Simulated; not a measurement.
**Is this Zn₃Se₂S structure a true minimum?**

The structure comes from a generated guess, relaxed at this level; another structure or a mixture of phases may lie lower.

Theory: DFT PBE, scalar-relativistic, plane waves, PAW. Cutoff 420 eV; k points 6×6×4 on the computed 12-atom cell (Γ-centred); Gaussian smearing, width 0.02 eV; no spin polarisation.

The cell below (12 atoms, space group Cmc2_1 (No. 36)) is relaxed within its symmetry.

```
CELL_PARAMETERS angstrom
5.97127 -3.44503 0.00000
5.97127 3.44503 0.00000
0.00000 0.00000 6.52746
ATOMIC_POSITIONS crystal
Zn 0.16631 0.51215 0.99965
Zn 0.84450 0.15550 0.01656
Zn 0.48785 0.83369 0.99965
Zn 0.51215 0.16631 0.49965
Zn 0.15550 0.84450 0.51656
Zn 0.83369 0.48785 0.49965
Se 0.16679 0.50344 0.37950
Se 0.49656 0.83321 0.37950
Se 0.50344 0.16679 0.87950
Se 0.83321 0.49656 0.87950
S 0.83746 0.16254 0.38014
S 0.16254 0.83746 0.88014
```

For the test it was strained at random (σ = 1.5 % a component), the atoms were moved at random (σ = 0.05 Å), and all was relaxed again on a coarse 2×2×2 mesh (in the run’s order of axes) with 0.10 eV smearing, with no symmetry imposed.

Problem. Does it come back?

Solution. It returns, within 1 meV/atom of the unmoved cell on that mesh and with the same symmetry when read at 0.1 Å. No instability shows in this cell; modes of other wave vectors, which need another repeat, aren't tested.

Wall times with 12 atoms in the input, where recorded: PBE single point, 18 s; PBE cell relaxation (2 runs), 2 to 3.6 min each. They ran on 4 threads of Intel Xeon at 2.5 GHz (Skylake/Cascade Lake). Launch command: `dft run input.yaml --threads 4 --pin off --max-ram 8192MiB --backend cpu --events-out ev --progress --plain --runs-dir out`. Each time covers all that its run computed. The hosts were shared, so the times are rough. The program was a development build.
